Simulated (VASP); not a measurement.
System: CdO (rock salt type, first atom moved by 0.06 Å along [111]), 2 atoms in the cell.

```yaml
crystal:
  lattice:
    - [0.00000, 2.39000, 2.39000]
    - [2.39000, 0.00000, 2.39000]
    - [2.39000, 2.39000, 0.00000]
  atoms:
    - { symbol: Cd, position: [0.00725, 0.00725, 0.00725] }
    - { symbol: O, position: [0.50000, 0.50000, 0.50000] }
```
Lattice in Å, positions in fractions of it.

Code and potentials: VASP, Cd/O, 520 eV. Settings: k-mesh 4×4×4 Γ-centred; Fermi–Dirac smearing of 0.05 eV; no spin polarisation. For HSE06: HFSCREEN = 0.208; HFRCUT = 0; PRECFOCK = Normal.

One run gave:

- Pressure: -4.64 GPa
- Gap on the mesh: 0.77 eV

```json
{"atom": "Cd1", "Fx (eV/Å)": "-0.088", "Fy (eV/Å)": "-0.088", "Fz (eV/Å)": "-0.088"}
{"atom": "O2", "Fx (eV/Å)": "0.088", "Fy (eV/Å)": "0.088", "Fz (eV/Å)": "0.088"}
```

Task: Which level of theory was it?
A. HSE06
B. PBE

Result: A. All runs:

| level | pressure (GPa) | gap (eV) | rms force (eV/Å) |
| --- | --- | --- | --- |
| PBE | 0.69 | 0.00 | 0.174 |
| HSE06 | -4.64 | 0.77 | 0.152 |

VASP prints the stress at a fixed plane-wave basis, so it holds the Pulay stress of this cutoff.

The k-mesh is coarse, so these values belong to this mesh and can lie far from the converged ones. A gap read on the mesh is an upper bound of this method's gap, since the mesh can miss a band edge. Spin–orbit coupling is left out; with heavy elements it can shift the gap and split levels by tenths of an eV. Potentials made with PBE were used with another functional (at least in: VASP, Cd/O, 520 eV (HSE06)). The real crystal is a semiconductor; semilocal functionals such as PBE can close its gap, a known failure.

Of two timed runs behind this (inputs of 2 atoms), the shorter took 4.3 s of wall time and the longer 5 min, on one MPI rank (processor not recorded). Launch command: `vasp_std`. The hosts were shared with other jobs, which can slow a run.
